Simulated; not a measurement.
# Al: one candidate of a structure search, part 2 of 2

Aim: relax a trial structure of Al and see where it ends.

DFT PBE, scalar-relativistic, plane waves, PAW. The steps go on from the part before.

## Step 4: Relaxation on the finer mesh

The end of the coarse run is made exact in the group found at a tolerance of 0.06 Å and reduced to its primitive cell.

File input.yaml:

```yaml
crystal:
  lattice:
    - [2.725127392, 0.0, 0.0]
    - [0.0, 2.725127392, 0.0]
    - [0.0, 0.0, 2.725127392]
  atoms:
    - { symbol: Al, position: [0.0, 0.0, 0.0] }
basis:
  ecutwfc: 420
kpoints:
  mp_grid: { grid: [20, 20, 20] }
hamiltonian:
  xc: pbe
scf:
  occupations: { method: gaussian, width: 0.1 }
output:
  forces: true
  stress: true
  eigenvalues: true
relax:
  adjacent_minimum: "off"
  f_tol: 0.01
  max_steps: 80
  cell: { stress_tol: 0.05 }
```

On the command line:

```bash
> dft run input.yaml --threads 1 --pin off --max-ram 2048MiB --backend cpu --events-out ev --progress --plain --runs-dir out
```

Standard output (excerpt; [...] marks lines left out):

```text
Warning: RAYON_NUM_THREADS=1 ignored (pool sized by the plan → 1); use --threads N
[...]
Pseudopotentials: kind: paw
Pseudopotential: Al, paw, valence charge 3, recommended cutoff 420 eV (normal), Al.paw
Functional definition: PBE
[...]
Crystal: 1 atoms, lattice volume = 20.238 Å³
Basis set: ecut = 420 eV, 389 PW (Γ), exchange–correlation on 40×40×40 points (8 copies of the dense FFT grid, shifted against one another)
Bands: 6, of which v1, the nominal top of the filled ones, is band 2 counted from 1 (1 counted from 0)
Symmetry: 48 space group operations
Space group: Pm-3m (ITA 221), of the structure as read, at distance tolerance 2.7e-5 Å
k-points: 286 of 8000
[...]
SCF iter   1: F=—  HF=-537.132264 eV  |F-HF|=—  |Δ(HF+E_count)|=         —  Δρ=1.95e-3  dr2=1.12e-3  ethr=1.77e-3  ⟨swp⟩=4.7  Hψ=15398  notcnv=0
[...]
E sigma→0 (E₀):  -537.131167 eV
Entropy (-TS):   -0.002029 eV (-2.029 meV/atom)
Fermi energy:    5.591697 eV
[...]
--- Forces (eV/Å), atoms counted from 1 ---
  atom   1  Al    -0.00000000    -0.00000000    -0.00000000
[...]
--- Stress (GPa, compression-positive) ---
        0.000851       0.000000       0.000000
        0.000000       0.000851       0.000000
        0.000000       0.000000       0.000851
  P = ⅓ Tr σ = 0.0009 GPa (0.009 kbar)
--- Band table (eV; the first three rows and the last of 286) ---
  k-point 0: bands = ["-3.9418", "13.5452", "13.5452", "14.7279", "14.7279", "14.7279"]
[...]
--- Relaxed structure (2 steps of the walk, 2 accepted, 1 SCFs on fresh bases) ---
  F+E_penalty+E_count = -537.13218144 eV   max|allowed force component| = 0.000e0 eV/Å   (the final SCF, on the basis selected at the relaxed cell)
  cell:  # Å, volume = 20.1628 Å³
    - [2.7217611274259625, -5.135813185032629e-34, 2.5679065925163143e-34]
    - [-5.135813185032629e-34, 2.7217611274259625, 0.0]
    - [1.2839532962581572e-34, 0.0, 2.7217611274259625]
  atoms:
    - { symbol: Al, position: [0.0, 0.0, 0.0] }
```

Wall time 6.2 s (1 thread of Arm Neoverse V2, shared host); peak memory 0.31 GiB.

Step by step:

```
step  E - E(step 1) (eV/cell)  largest force component (eV/Å)  pressure (GPa)  volume (Å³)
   1                   0.0000                          0.0000           -0.21        20.24
   2                  -0.0001                          0.0000            0.00        20.16
   3                   0.0000                          0.0000            0.00        20.16
```

Step 1 is the start. Step 3 repeats the geometry before it on a plane-wave basis chosen anew for that cell, so its energy need not be comparable with the rows above.

|  | before | after | change |
| --- | --- | --- | --- |
| a (Å) | 2.725 | 2.722 | -0.1 % |
| b (Å) | 2.725 | 2.722 | -0.1 % |
| c (Å) | 2.725 | 2.722 | -0.1 % |
| volume (Å³/atom) | 20.24 | 20.16 | -0.4 % |
| shortest distance (Å) | 2.725 | 2.722 | -0.1 % |
| space group (0.01 Å) | Pm-3m | Pm-3m | same |

The run keeps the 48 symmetry operations of the start, so it could not have lowered the symmetry.

## Step 5: A run with other settings

File input.yaml:

```yaml
crystal:
  lattice:
    - [2.7217611274, 0.0, 0.0]
    - [0.0, 2.7217611274, 0.0]
    - [0.0, 0.0, 2.7217611274]
  atoms:
    - { symbol: Al, position: [0.0, 0.0, 0.0] }
basis:
  ecutwfc: 420
kpoints:
  mp_grid: { grid: [20, 20, 20] }
hamiltonian:
  xc: pbe
scf:
  max_iter: 100
output:
  forces: true
  eigenvalues: true
  stress: true
```

On the command line:

```bash
> dft run input.yaml --threads 1 --pin off --max-ram 2048MiB --backend cpu --events-out ev --progress --plain --runs-dir out
```

Standard output:

```text
Error: YAML parse error: `scf.occupations.method` is required: fixed only where the cell keeps a band gap throughout the run, explicit beside scf.occupations.values (under evaluate: without them), else a smearing such as fermi_dirac (scf.occupations.width is optional; its entry in the input reference gives the default)
```

Wall time 0.02 s (1 thread of Arm Neoverse V2, shared host); peak memory 0.022 GiB.

## Step 6: Diagnosis

Nothing was computed: the input was turned down at the start. Its message: «`scf.occupations.method` is required: fixed only where the cell keeps a band gap throughout the run, explicit beside scf.occupations.values (under evaluate: without them) ...»

The suspect setting: scf.occupations.method is missing; scf.occupations.width is missing. A required setting is missing, and the program won't guess it.

What to do: set scf.occupations.method to gaussian and scf.occupations.width to 0.1.

## Step 7: What came out

The summary covers parts 1 to 2. Changes of volume or cell count from the first structure of part 1.

```
                              quantity                                                                      value
symmetry at the end (tolerance 0.05 Å)                                                space group Pm-3m (No. 221)
                     conventional cell  a = 2.722 Å, b = 2.722 Å, c = 2.722 Å, α = 90.00°, β = 90.00°, γ = 90.00°
                                volume                                                              20.16 Å³/atom
        energy over the standard state                                                              +0.37 eV/atom
                       gap on the mesh                                                               none (metal)
```

What this shows: The symmetry goes from space group P4/mmm (No. 123) to space group Pm-3m (No. 221), and the volume per atom grows by 7.4 % from the first guess. It lies above the element's standard state, so it is metastable at best. No finished test with a distortion of lower symmetry is shown, so the end may be a saddle point.
